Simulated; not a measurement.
Level of theory: DFT PBE, scalar-relativistic, plane waves, PAW. Settings: cutoff 420 eV, Γ-centred meshes spaced at most about 0.3 Å⁻¹, and about 0.25 Å⁻¹ or finer for metals (2π included), Gaussian smearing. Cells run with spin keep no moment; the others have no spin polarisation.

Each guess is relaxed in cell and atoms at zero pressure, on a coarse mesh first where it starts far from rest and then on a converged one. The steps can't lower the symmetry of the start, but it can rise. Energies are static (0 K, no zero-point motion).

Two unrelaxed guesses for TiAl₃N₄:

A. (collinear spin from parallel moments)

Space group P4/mmm (No. 123). a = 3.307 Å, b = 3.307 Å, c = 9.353 Å, α = 90.00°, β = 90.00°, γ = 90.00°
```
atom  site  symmetry       x       y       z
  Ti    1b     4/mmm  0.0000  0.0000  0.5000
  Al    1a     4/mmm  0.0000  0.0000  0.0000
  Al    2h       4mm  0.5000  0.5000  0.2500
   N    2g       4mm  0.0000  0.0000  0.2500
   N    1d     4/mmm  0.5000  0.5000  0.5000
   N    1c     4/mmm  0.5000  0.5000  0.0000
```

B. (collinear spin from parallel moments)

Space group Pm-3m (No. 221). a = 4.676 Å, b = 4.676 Å, c = 4.676 Å, α = 90.00°, β = 90.00°, γ = 90.00°
| atom | site | symmetry | x | y | z |
| --- | --- | --- | --- | --- | --- |
| Ti | 1b | m-3m | 0.5000 | 0.5000 | 0.5000 |
| Al | 3d | 4/mm.m | 0.0000 | 0.0000 | 0.5000 |
| N | 3c | 4/mm.m | 0.5000 | 0.5000 | 0.0000 |
| N | 1a | m-3m | 0.0000 | 0.0000 | 0.0000 |

**Question.** Do they relax into the same structure? If not, which is lower?

**Answer.** No. A ends lower, by 59 meV/atom. A: P4/mmm at 12.8 Å³/atom → P4/mmm at 8.8 Å³/atom; B: Pm-3m at 12.8 Å³/atom → Pm-3m at 8.8 Å³/atom. Counting N atoms around Al and Ti (those within 1.25 times the shortest such distance or 1.15 times the sum of covalent radii), the end of A and the end of B both have Ti 6, Al 6. End of A. Conventional cell: a = 2.906 Å, c = 8.356 Å. Around Ti lie 6 N at 2.05–2.16 Å, 4 Ti at 2.91 Å and 8 Al at 2.97 Å; Al on a site of symmetry 4/mmm is surrounded by 6 N at 2.01–2.05 Å; N on a site of symmetry 4mm has 5 Al at 2.01–2.05 Å and 1 Ti at 2.16 Å; 3 more sites not described. End of B. Conventional cell: a = 4.136 Å. Ti is surrounded by 6 N at 2.07 Å and 12 Al at 2.92 Å; Al has 6 N at 2.07 Å, 4 Ti at 2.92 Å and 8 Al at 2.92 Å; around N on a site of symmetry 4/mmm lie 2 Ti at 2.07 Å and 4 Al at 2.07 Å; 1 more site not described.

Ends held by symmetry can be saddle points.
